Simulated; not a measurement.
Guessed and relaxed cells of Rb3Zn2

A trial structure of Rb3Zn2 was built thus: species swapped into a database cell of Al2S3 (R-3c, No. 167), with Zn on the Al sites and Rb on the S sites. Lengths were set from tabulated atomic sizes, so they are only a guess.

start.cif

```cif
data_structure
_symmetry_space_group_name_H-M 'R-3c:H'
_symmetry_Int_Tables_number 167
_cell_length_a 6.9744
_cell_length_b 6.9744
_cell_length_c 18.9004
_cell_angle_alpha 90.000
_cell_angle_beta 90.000
_cell_angle_gamma 120.000
_cell_volume 796.20
loop_
_atom_site_label
_atom_site_type_symbol
_atom_site_symmetry_multiplicity
_atom_site_Wyckoff_symbol
_atom_site_fract_x
_atom_site_fract_y
_atom_site_fract_z
_atom_site_occupancy
Rb1 Rb 18 e 0.64003 0.66667 0.41667 1
Zn1 Zn 12 c 0.66667 0.33333 0.18185 1
```

Method: DFT PBE, scalar-relativistic, plane waves, PAW. Cutoff 420 eV, Gaussian smearing, Γ-centred meshes. Cell and atoms relax first on a coarse mesh, the cell is then made exact in the group found at 0.06 to 0.08 Å, and last on a converged mesh; the steps can't lower the symmetry of their start. No spin polarisation.

end.cif

```cif
data_structure
_symmetry_space_group_name_H-M 'R-3c:H'
_symmetry_Int_Tables_number 167
_cell_length_a 9.0335
_cell_length_b 9.0335
_cell_length_c 23.3694
_cell_angle_alpha 90.000
_cell_angle_beta 90.000
_cell_angle_gamma 120.000
_cell_volume 1651.54
loop_
_atom_site_label
_atom_site_type_symbol
_atom_site_symmetry_multiplicity
_atom_site_Wyckoff_symbol
_atom_site_fract_x
_atom_site_fract_y
_atom_site_fract_z
_atom_site_occupancy
Rb1 Rb 18 e 0.71523 0.66667 0.41667 1
Zn1 Zn 12 c 0.33333 0.66667 0.47200 1
```

The symmetry stays R-3c (No. 167). The volume per atom grows by 107.4 %, from 26.5 to 55.1 Å³. The shortest distance goes from 2.74 Å (Rb–Zn) to 2.59 Å (Zn–Zn).

```
Volume per atom                           : 55.05 Å³
Density                                   : 2.34 g/cm³
Energy over the elements                  : +0.15 eV/atom
Gap on the 6×6×6 mesh of the 10-atom cell : 0 eV (a metal)
```

Formation energies are uncorrected and refer to the elements' standard structures at the same level. A positive value: parting into the elements would lower its energy.

The last run used Gaussian smearing of 0.10 eV. A later test with randomly moved atoms came back to the same energy, though modes that don't fit the test's cell weren't probed.

Time and hardware: of two of the runs behind this (PBE cell relaxation; inputs of 10 atoms), the shorter needed 2.8 min of wall time and the longer 9 min, on one thread of Arm Neoverse V1. Launch command: `dft run input.yaml --threads 1 --pin off --max-ram 2560MiB --backend cpu --events-out ev --progress --plain --runs-dir out`. The hosts were shared with other jobs. The program was a development build.
